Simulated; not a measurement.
Theory: DFT PBE, scalar-relativistic, plane waves, PAW. All cells share a 420 eV cutoff and Γ-centred k meshes spaced about 0.3 Å⁻¹ or finer (0.25 for metals, 2π included). No spin polarisation in the final relaxations.

Temperature and zero-point effects are left out. All come from trial cells, and lower structures may exist.

Task: Order these relaxed structures of Sc4S3 by energy, lowest first, with the energy over the lowest of them.
A. Space group I4/mmm (No. 139), tetragonal, a = 5.137 Å, c = 10.316 Å. Sc on a site of symmetry 4mm is surrounded by 5 S at 2.49–2.57 Å; around Sc on a site of symmetry mmm lie 4 S at 2.57–2.58 Å; S on a site of symmetry -4m2 has 6 Sc at 2.57–2.58 Å; around S on a site of symmetry 4/mmm lie 6 Sc at 2.49–2.57 Å.
B. Space group P-6m2 (No. 187), hexagonal, a = 3.589 Å, c = 12.251 Å. Sc on its first site has 6 S at 2.55–2.66 Å; Sc on its second site has 3 S at 2.51 Å and 1 Sc at 3.11 Å; S on a site of symmetry 3m has 6 Sc at 2.51–2.55 Å; around S on a site of symmetry -6m2 lie 6 Sc at 2.66 Å.
C. Space group R-3m (No. 166), trigonal, a = 3.623 Å, c = 35.275 Å. Sc on its first site is surrounded by 3 S at 2.57 Å; around Sc on its second site lie 6 S at 2.57–2.63 Å; S on a site of symmetry 3m has 6 Sc at 2.57 Å; S on a site of symmetry -3m is surrounded by 6 Sc at 2.63 Å.
D. Space group Pm-3m (No. 221), cubic, a = 5.143 Å. Sc on a site of symmetry m-3m has 6 S at 2.57 Å; around Sc on a site of symmetry 4/mmm lie 4 S at 2.57 Å; S has 6 Sc at 2.57 Å.

Result: C (0 meV/atom), A (29 meV/atom), D (48 meV/atom), B (59 meV/atom). Forms: C R-3m; A I4/mmm; D Pm-3m; B P-6m2. Counting S atoms around Sc (those within 1.25 times the shortest such distance or 1.15 times the sum of covalent radii; a slash parts the counts of unlike sites): C has Sc 3/6; A has Sc 4/5; D has Sc 4/6; B has Sc 3/6.

The k mesh leaves some 4 meV/atom of noise in the energy of each metallic cell. With atoms moved at random, R-3m, I4/mmm and Pm-3m came back. Without a clear test, and held by symmetry: P-6m2.

Some structure types and database cells were kept out of the candidates from the start, so a known form may be missing.

Cost: 8 of the runs behind this (PBE cell relaxation; inputs of 7 atoms) took 3.6 s to 3.3 min of wall time each (median 28 s), on one thread of Intel Xeon 6975P-C (Granite Rapids). Launch command: `dft run input.yaml --threads 1 --pin off --max-ram 2560MiB --backend cpu --events-out ev --progress --plain --runs-dir out`. The hosts were shared with other jobs. The program was a development build.
